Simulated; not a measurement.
All numbers below come from an electronic-structure code, DFT PBE, scalar-relativistic, plane waves, PAW. Cutoff 420 eV, Γ-centred meshes of about 0.25 Å⁻¹ or finer for metals and 0.3 Å⁻¹ for insulators (2π included), Gaussian smearing. No spin polarisation.

Relaxed structures of ZnSn2N3, with energies over the first row. Coordination counts N atoms around Sn and Zn (those within 1.25 times the shortest such distance or 1.15 times the sum of covalent radii; a plus sign parts nearer from farther groups; a slash parts the counts of unlike sites).

```csv
#,form,sites,V (Å³/atom),coordination,ΔE (meV/atom)
1,Imm2,"Zn 2a; Sn 4d; N 4d, 2b",15.1,"Zn 4, Sn 4",0
2,Cmc2_1,"Zn 4a; Sn 8b; N 8b, 4a",15.1,"Zn 4, Sn 4",5
```

A further structure, relaxed alike:

```
Zn Sn N
1.0
     1.67475    0.96692    8.25521
    -1.67475    0.96692    8.25521
     0.00000   -1.93383    8.25521
Zn Sn N
1 2 3
Direct
  0.12741 0.12741 0.12741
  0.57931 0.57931 0.57931
  0.36210 0.36210 0.36210
  0.97400 0.97400 0.97400
  0.20667 0.20667 0.20667
  0.75077 0.75077 0.75077
```

**Question.** Where does it fall in the ranking, and at what energy?

**Answer.** It is the highest, 131 meV/atom above row 1, with space group R3m (No. 160) and 13.4 Å³/atom. Counting N atoms around Sn and Zn, this cell has Zn 1+3, Sn 3+3/6 and row 1 has Zn 4, Sn 4. Zn has 1 N at 1.96 Å and 3 N at 2.21 Å; around Sn on its first site lie 3 N at 2.16 Å and 3 N at 2.46 Å; around Sn on its second site lie 6 N at 2.36–2.37 Å; N on its first site is surrounded by 6 Sn at 2.36–2.46 Å; 2 more sites not described.

Even the lowest cell shown lies +0.24 eV/atom against the elements' standard structures at this level. For metals, differences of a few meV/atom aren't resolved. In Imm2, R3m an odd number of electrons in the primitive cell allows no gap without spin; a larger cell or a magnetic state could open one. With atoms moved at random, row 1 and row 2 came back. The further cell had no clear such test and can be a saddle point. Some types were kept out of the candidates beforehand, so the set may lack a known form.

Wall times, where recorded: PBE cell relaxation (3 runs, 6 to 12 atoms), 98 s to 2.5 min each on one thread; PBE phonon run, 5.6 min on 3 threads. They ran on AMD EPYC 9R45 (Zen 5). Launch command of the longest: `dft run input.yaml --threads 3 --pin off --max-ram 7680MiB --backend cpu --events-out ev --progress --plain --runs-dir out`. This isn't a like-for-like benchmark. The hosts were shared with other jobs. The program was a development build.
